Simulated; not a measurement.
Relaxed free-standing sheet of GaP (a trial structure of the honeycomb type):

```
Ga P
1.0
     3.88126    0.00000    0.00000
    -1.94063    3.36127    0.00000
     0.00000    0.00000   28.00000
Ga P
1 1
Direct
  0.33333 0.66667 0.50706
  0.66667 0.33333 0.49294
```

The calculation used DFT PBE+D3(BJ), scalar-relativistic, plane waves, PAW. Settings: cutoff 420 eV, Γ-centred mesh 12×12×1 on the computed 2-atom cell, Gaussian smearing of 0.02 eV; no spin polarisation. The sheet is isolated along c (Coulomb cut-off).

(1) What do its bands look like near the Fermi level?

Answers

(1) Path Γ–M–K–Γ, 16 steps a segment, one row in 4; levels in eV from the Fermi level, bands counted among those of the PAW valence electrons:

```
k (1/Å) point band 7  band 8  band 9  band 10  band 11  band 12
  0.000      Γ   -3.18   -1.31   -1.31     0.88     2.90     4.00
  0.234          -3.19   -2.47   -1.60     1.81     3.06     4.01
  0.467          -4.70   -2.39   -2.17     1.93     3.01     4.54
  0.701          -6.31   -2.61   -1.73     1.49     2.25     5.02
  0.935      M   -7.05   -2.78   -1.31     1.19     1.80     5.91
  1.070          -7.04   -3.11   -1.25     1.31     2.17     5.89
  1.204          -7.02   -3.77   -1.11     1.38     3.25     5.58
  1.339          -7.03   -4.29   -0.96     1.35     4.56     5.13
  1.474      K   -7.07   -4.48   -0.88     1.31     4.87     5.37
  1.744          -6.57   -3.93   -1.33     1.74     4.40     5.20
  2.014          -5.09   -2.81   -2.18     2.54     3.59     4.09
  2.284          -3.29   -2.58   -1.75     2.02     3.15     3.83
  2.554      Γ   -3.18   -1.31   -1.31     0.88     2.90     4.00
```

Band gap: 1.76 eV.

Cost: 1 run of about 1.2 core-minutes, on Arm Neoverse V1 (shared hosts).